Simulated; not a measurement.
Computed with DFT PBE, scalar-relativistic, plane waves, PAW. All cells share a 420 eV cutoff and Γ-centred k meshes spaced about 0.3 Å⁻¹ or finer (0.25 for metals, 2π included). No spin polarisation.

Temperature and zero-point effects are left out.

Two relaxed structures of TaIr₂PtAu₃:

A.

Space group P4mm (No. 99). a = 3.915 Å, b = 3.915 Å, c = 8.193 Å, α = 90.00°, β = 90.00°, γ = 90.00°
| atom | site | symmetry | x | y | z |
| --- | --- | --- | --- | --- | --- |
| Ta | 1b | 4mm | 0.5000 | 0.5000 | 0.6896 |
| Ir | 2c | 2mm. | 0.5000 | 0.0000 | 0.4897 |
| Pt | 1b | 4mm | 0.5000 | 0.5000 | 0.2291 |
| Au | 2c | 2mm. | 0.5000 | 0.0000 | 0.9538 |
| Au | 1a | 4mm | 0.0000 | 0.0000 | 0.2331 |

B.

Space group P4mm (No. 99). a = 3.919 Å, b = 3.919 Å, c = 8.163 Å, α = 90.00°, β = 90.00°, γ = 90.00°
```csv
atom,site,symmetry,x,y,z
Ta,1a,4mm,0.0000,0.0000,0.9264
Ir,2c,2mm.,0.5000,0.0000,0.1273
Pt,1b,4mm,0.5000,0.5000,0.3743
Au,1a,4mm,0.0000,0.0000,0.3973
Au,2c,2mm.,0.5000,0.0000,0.6656
```

Problem. Which arrangement of the elements on these sites is preferred, and by what margin?

Solution. B is lower, by 28 meV/atom. The two share one framework of sites and differ in which element sits where. A has space group P4mm (No. 99), 17.9 Å³/atom and no gap on its mesh; B has space group P4mm (No. 99), 17.9 Å³/atom and no gap. Counting all near atoms (those within 1.25 times the shortest distance at each site; a plus sign parts nearer from farther groups; a slash parts the counts of unlike sites), A and B both have Ta 4+4, Ir 10, Pt 12, Au 10/12. In A, Ta has 4 Ir at 2.55 Å and 4 Au at 2.92 Å; Ir has 2 Ta at 2.55 Å, 4 Ir at 2.77 Å, 2 Au at 2.87 Å and 2 Pt at 2.90 Å; Pt has 4 Au at 2.77 Å, 4 Ir at 2.90 Å and 4 Au at 2.99 Å; Au on a site of symmetry 2mm is surrounded by 4 Au at 2.77 Å, 2 Ta at 2.92 Å, 2 Pt at 2.99 Å and 2 Au at 3.01 Å; 1 more site not described. In B, around Ta lie 4 Ir at 2.55 Å and 4 Au at 2.89 Å; Ir is surrounded by 2 Ta at 2.55 Å, 4 Ir at 2.77 Å, 2 Pt at 2.81 Å and 2 Au at 2.95 Å; Pt has 4 Au at 2.78 Å, 4 Ir at 2.81 Å and 4 Au at 3.08 Å; around Au on a site of symmetry 4mm lie 4 Pt at 2.78 Å, 4 Au at 2.94 Å and 4 Ir at 2.95 Å; 1 more site not described. Both come from trial cells of a structure search.

The k mesh leaves some 4 meV/atom of noise in the energy of each metallic cell. These runs have no spin–orbit coupling, which can matter for Au, Ir, Pt and Ta. Trial moments fell under 0.15 μB along the way in P4mm; another start might hold them. With atoms moved at random, B came back. A had no clear such test and can be a saddle point.

Wall times, where recorded: PBE single point (2 runs, 7 atoms), 42 to 43 s each on one thread; PBE cell relaxation (2 runs, 7 atoms), 4.9 to 5.9 min each on one thread; PBE phonon run, 25 min on 3 threads. They ran on Arm Neoverse V1. Launch command of the longest: `dft run input.yaml --threads 3 --pin off --max-ram 7680MiB --backend cpu --events-out ev --progress --plain --runs-dir out`. Each time covers all that its run computed. The hosts were shared, so the times are rough. The program was a development build.
